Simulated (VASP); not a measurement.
Wanted: the native input for a VASP 6.6.1 run.

```yaml
Task: single point
Functional: HSE06
Potentials_or_basis: VASP PAW PBE potentials, release 64 (Ga_d, As)
Cutoff: 520 eV
k_mesh: 6 × 6 × 6
Occupations: gaussian, width 0.02 eV
Spin: no spin polarisation
Grid_for_exact_exchange_PRECFOCK: Fast
Screening_parameter: 0.2 1/A
Further_INCAR_settings: ALGO = Normal; EDIFF = 1e-06; NBANDS = 16
```

The system is GaAs.

```
Ga As
1.0
     0.01256    2.85162    2.85162
     2.85162    0.01256    2.85162
     2.85162    2.85162    0.01256
Ga As
1 1
Direct
  0.00030 0.00030 0.00030
  0.24971 0.24971 0.24971
```

The cell was built by a generator and isn't the measured one.

One way to write it, as run:

POSCAR

```
GaAs
1.0
    0.0125622221      2.8516244445      2.8516244445
    2.8516244445      0.0125622221      2.8516244445
    2.8516244445      2.8516244445      0.0125622221
Ga As
1 1
Direct
    0.0002953000      0.0002953000      0.0002953000
    0.2497050000      0.2497050000      0.2497050000
```

INCAR.step1

```
SYSTEM = GaAs
PREC = Accurate
ENCUT = 520
EDIFF = 1E-5
ISMEAR = 0
SIGMA = 0.02
LREAL = .FALSE.
LASPH = .TRUE.
NELM = 100
ALGO = Normal
ISIF = 2
LWAVE = .TRUE.
LCHARG = .FALSE.
NBANDS = 16
GGA = PE
```

INCAR.step2

```
SYSTEM = GaAs
PREC = Accurate
ENCUT = 520
EDIFF = 1E-6
ISMEAR = 0
SIGMA = 0.02
LREAL = .FALSE.
LASPH = .TRUE.
NELM = 100
ALGO = Normal
ISIF = 2
LWAVE = .FALSE.
LCHARG = .FALSE.
GGA = PE
LHFCALC = .TRUE.
HFSCREEN = 0.2
PRECFOCK = Fast
NBANDS = 16
ISTART = 1
```

KPOINTS

```
regular mesh
0
G
  6 6 6
  0 0 0
```

Potentials or basis: VASP PAW PBE potentials, release 64 (Ga_d, As).

Launch:

```bash
$ cat potpaw_PBE.64/Ga_d/POTCAR potpaw_PBE.64/As/POTCAR > POTCAR
$ cp INCAR.step1 INCAR
$ mpirun -np 1 vasp_std > vasp.out
$ cp INCAR.step2 INCAR
$ mpirun -np 1 vasp_std > vasp.out
```

Results of the run:

```
Pressure               : -0.4 GPa
Largest force          : 0.004 eV/Å
Band gap on the k mesh : 1.25 eV, direct
```

Caveat: the PAW data sets were made with another functional, which shifts forces and pressure a little.

Run time: 13 min on 1 thread of Intel(R) Xeon(R) 6975P-C (Granite Rapids), with other jobs on the host, peak memory 0.3 GiB.
